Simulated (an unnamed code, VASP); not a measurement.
# BaO: VASP beside the unnamed code

INCAR

```
SYSTEM = BaO
PREC     = Accurate       ! precision mode
ENCUT    = 520            ! plane-wave cutoff, eV
EDIFF    = 1E-7           ! SCF threshold, eV
ISMEAR   = 0              ! smearing method
SIGMA    = 0.01           ! smearing width, eV
LREAL    = .FALSE.        ! projectors in reciprocal space
LASPH    = .TRUE.         ! aspherical terms in the spheres
NELM     = 80             ! most SCF steps
ALGO     = Normal         ! electronic algorithm
ISIF     = 2              ! what is computed and relaxed
LWAVE    = .FALSE.        ! write WAVECAR
LCHARG   = .FALSE.        ! write CHGCAR
GGA      = PE             ! functional
NBANDS   = 24             ! bands
```

File KPOINTS:

```
Automatic mesh
0
G
  6 6 4
  0 0 0
```

The input POSCAR:

```
BaO
1.0
    4.5384732630      0.0000000000      0.0000000000
   -2.2692366315      3.9304331402      0.0000000000
    0.0000000000      0.0000000000      5.5773384342
Ba O
2 2
Direct
    0.3333333333      0.6666666667     -0.0624100582
    0.6666666667      0.3333333333      0.4375899418
    0.3333333333      0.6666666667      0.4374100582
    0.6666666667      0.3333333333      0.9374100582
```

Input for the unnamed code:

```yaml
crystal:
  lattice:
    - [4.538473263, 0.0, 0.0]
    - [-2.2692366315, 3.9304331402, 0.0]
    - [0.0, 0.0, 5.5773384342]
  atoms:
    - { symbol: Ba, position: [0.3333333333, 0.6666666667, -0.0624100582] }
    - { symbol: Ba, position: [0.6666666667, 0.3333333333, 0.4375899418] }
    - { symbol: O, position: [0.3333333333, 0.6666666667, 0.4374100582] }
    - { symbol: O, position: [0.6666666667, 0.3333333333, 0.9374100582] }
kpoints:
  mp_grid: { grid: [6, 6, 4] }
hamiltonian:
  xc: pbe
scf:
  occupations: { method: fixed }
output:
  optics: { e_range: [0, 15], de: 0.05, sigma: 0.1, bands: auto }
```

Alike in both runs: task single point; functional PBE; k mesh 6 × 6 × 4; no spin polarisation.

|  | VASP | unnamed code |
| --- | --- | --- |
| version | VASP 6.6.1 | unnamed code |
| potentials or method | VASP PAW PBE potentials, release 64 (Ba_sv, O) | plane waves, PAW |
| plane-wave cutoff (eV) | 520 | 420 |
| occupations | gaussian, width 0.01 eV | fixed |
| valence electrons in the cell | 32 | 32 |

```tsv
	VASP	unnamed code	unnamed code less VASP
gap on the k mesh at the Fermi level (eV)	2.29	2.28	-0.014
```

Caveats: spin-orbit coupling is left out, which moves the levels of the heavy elements. A k mesh can miss the band edges. Expect the measured gap to be larger: semilocal functionals such as PBE lack the derivative discontinuity.

Cost of the runs:

- unnamed code: 129 s of wall time on 4 threads of an Arm Neoverse N1, started by `dft run input.yaml --threads 4 --pin off --max-ram 3686MiB --backend cpu --events-out ev --progress --plain --runs-dir out`.

Each run was timed once on a host shared with other jobs, which can slow it. A time includes anything else that the run computed. The unnamed code was a development build.
